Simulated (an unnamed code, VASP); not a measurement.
**One calculation of CaF2, two programs**

```
CELL_PARAMETERS angstrom
3.87263 0.00000 0.00000
-1.93631 3.35379 0.00000
0.00000 0.00000 2.94723
ATOMIC_POSITIONS crystal
Ca 0.00000 0.00000 0.00000
F 0.33333 0.66667 0.50000
F 0.66667 0.33333 0.50000
```

The cell was built by a generator and needn't be a form met in nature.

Alike in both runs: task single point; functional PBE; k mesh 9 × 9 × 8; occupations gaussian, width 0.02 eV; no spin polarisation.

|  | VASP | unnamed code |
| --- | --- | --- |
| version | VASP 6.6.1 | unnamed code |
| potentials or method | VASP PAW PBE potentials, release 64 (Ca_sv, F) | scalar-relativistic, plane waves, PAW |
| plane-wave cutoff (eV) | 520 | 420 |
| valence electrons in the cell | 24 | 24 |

VASP gave:

* gap on the k mesh at the Fermi level (eV): 3.14
* pressure (GPa): 0.0

Q: Which values does the unnamed code return?

A: gap on the k mesh at the Fermi level (eV): 3.15; pressure (GPa): 0.0.

The functional is the same, so the differences come from potentials, cutoffs and numerics. The unnamed code warned: «force_scf_threshold_loose».

Caveats: an odd mesh through Γ misses points on the zone boundary, where band edges often lie. A hybrid or GW would open this gap; PBE tends to underestimate it.

Run times:

- unnamed code: 1.8 s of wall time on 1 thread of an Arm Neoverse V2, started by `dft run input.yaml --threads 1 --pin off --max-ram 2048MiB --backend cpu --events-out ev --progress --plain --runs-dir out`.

Each time is that of a single run on a host shared with other jobs, which can slow it. A time includes anything else that the run computed. The unnamed code was a development build.
